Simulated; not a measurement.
# Relaxing SbAs in the rocksalt type

First guess:

```yaml
crystal:
  lattice:
    - [0.00000, 2.68555, 2.68555]
    - [2.68555, 0.00000, 2.68555]
    - [2.68555, 2.68555, 0.00000]
  atoms:
    - { symbol: As, position: [0.00000, 0.00000, 0.00000] }
    - { symbol: Sb, position: [0.50000, 0.50000, 0.50000] }
```

Method: DFT, PBE, PAW with the program's default frozen-core files, scalar-relativistic.

Cell and atoms relax within the symmetry of the start on a 13×13×13 k mesh with 0.03 eV Fermi–Dirac smearing.

The start is built from a prototype, known or not as a phase of this compound; the cutoff is 420 eV.

No spin–orbit coupling, which matters for the heavy atoms here.

Q: What is the pressure of the first guess?

A: 30.1 GPa.

Q: What does it relax to?

A: a = 5.850 Å, b = 5.850 Å, c = 5.850 Å, α = 90.00°, β = 90.00°, γ = 90.00° (conventional cell), 25.03 Å³ per atom:
Space group Fm-3m (No. 225). a = 5.850 Å, b = 5.850 Å, c = 5.850 Å, α = 90.00°, β = 90.00°, γ = 90.00°
```json
{"atom": "As", "site": "4a", "symmetry": "m-3m", "x": "0.0000", "y": "0.0000", "z": "0.0000"}
{"atom": "Sb", "site": "4b", "symmetry": "m-3m", "x": "0.5000", "y": "0.0000", "z": "0.0000"}
```

Q: How much energy does the relaxation release?

A: 418 meV/atom.

The run behind this (2 atoms in its input) took 19 s (wall time) on one thread of Intel Xeon Platinum 8488C (Sapphire Rapids), with a peak memory of 0.47 GiB. The command was `dft run input.yaml --threads 1 --pin off --max-ram 2048MiB --backend cpu --events-out ev --progress --plain --runs-dir out`. The host was shared with other jobs. The program was a development build.
